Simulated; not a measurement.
All cells below were computed with r2SCAN (plane-wave PAW, no spin polarisation, atoms fixed as given).

**Question.** Rank them by formation energy per atom at these unrelaxed geometries, against the elements' usual phases, most negative first.
A.
CuGeW (500 eV, 6×6×5 mesh on the cell that ran, as a rule the primitive one, methfessel-paxton 0.2328 eV)
```
Ge Cu W
1.0
    -0.02183    3.20746   -0.02364
     3.18723   -0.02183    0.01032
     1.56997    1.62198   -3.96074
Ge Cu W
1 1 1
Direct
  0.33338 0.32174 0.35200
  0.68014 0.66603 0.67556
  0.99752 0.01451 0.99591
```
B.
Sr3Pt (500 eV, 6×6×6 mesh on the cell that ran, as a rule the primitive one, fermi-dirac 0.0872 eV)
Space group Pm-3n (No. 223). a = 6.243 Å, b = 6.243 Å, c = 6.243 Å, α = 90.00°, β = 90.00°, γ = 90.00°
```json
{"atom": "Sr", "site": "6c", "symmetry": "-4m.2", "x": "0.2500", "y": "0.0000", "z": "0.5000"}
{"atom": "Pt", "site": "2a", "symmetry": "m-3.", "x": "0.0000", "y": "0.0000", "z": "0.0000"}
```
C.
InAg2 (500 eV, 5×5×5 mesh on the cell that ran, as a rule the primitive one, tetrahedron)
```
CELL_PARAMETERS angstrom
-0.01064 3.48027 3.48128
3.47437 0.03470 3.43594
3.52040 3.48095 -0.01132
ATOMIC_POSITIONS crystal
In 0.96872 0.03268 0.00945
Ag 0.28478 0.21047 0.24890
Ag 0.76023 0.71219 0.78100
```

**Answer.** B (0.04 eV), C (0.39 eV), A (0.65 eV).

Origins: InAg2, a cell with a point defect; Sr3Pt, a known structure type with other elements, at an estimated volume; CuGeW, a cell with a point defect. Caveats for one or more cells: empty levels are not fully converged; the k mesh is coarse if the cell is a metal; many states at the Fermi level without spin polarisation, so a magnetic state may lie lower; wide smearing.

Cost: 3 timed runs behind this (inputs of 3 to 8 atoms) took 36 to 62 s of wall time each, on 1 to 2 threads (processor not recorded). The program was a development build.
